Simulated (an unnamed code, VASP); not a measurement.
## One calculation of Be, two programs

```
CELL_PARAMETERS angstrom
0.00000 1.77176 1.77176
1.77176 0.00000 1.77176
1.77176 1.77176 0.00000
ATOMIC_POSITIONS crystal
Be 0.00000 0.00000 0.00000
```

Alike in both runs: task relaxation of cell and atoms; functional PBE; k mesh 20 × 20 × 20; occupations fermi-dirac, width 0.08 eV; no spin polarisation.

|  | VASP | unnamed code |
| --- | --- | --- |
| version | VASP 6.6.1 | unnamed code |
| potentials or method | VASP PAW PBE potentials, release 64 (Be) | PAW with the unnamed code's default frozen-core files, scalar-relativistic |
| plane-wave cutoff (eV) | 600 | 420 |
| valence electrons in the cell | 2 | 2 |

```csv
,VASP,unnamed code,unnamed code less VASP
relaxed volume (Å³/atom),7.88,7.87,-0.004
relaxed cell length with the largest relative difference (Å),2.233,2.233,-0.0004
energy change over the relaxation (meV/atom),-296,-298,-1.3
```

Caveats: the volume moved by over 15 % (VASP).

Time and hardware:

|  | VASP | unnamed code |
| --- | --- | --- |
| wall time | not given | 5.7 s |
| run on | 1 core | 1 thread |
| processor | Intel Xeon 6975P-C | Arm Neoverse V2 |
| launch command | `mpirun -np 1 vasp_std > vasp.out` | `dft run input.yaml --threads 1 --pin off --max-ram 2048MiB --backend cpu --events-out ev --progress --plain --runs-dir out` |

Each time is that of a single run on a host shared with other jobs, which can slow it. The unnamed code's time covers its whole relaxation, of 6 steps. The unnamed code was a development build. These times show the scale of the cost.
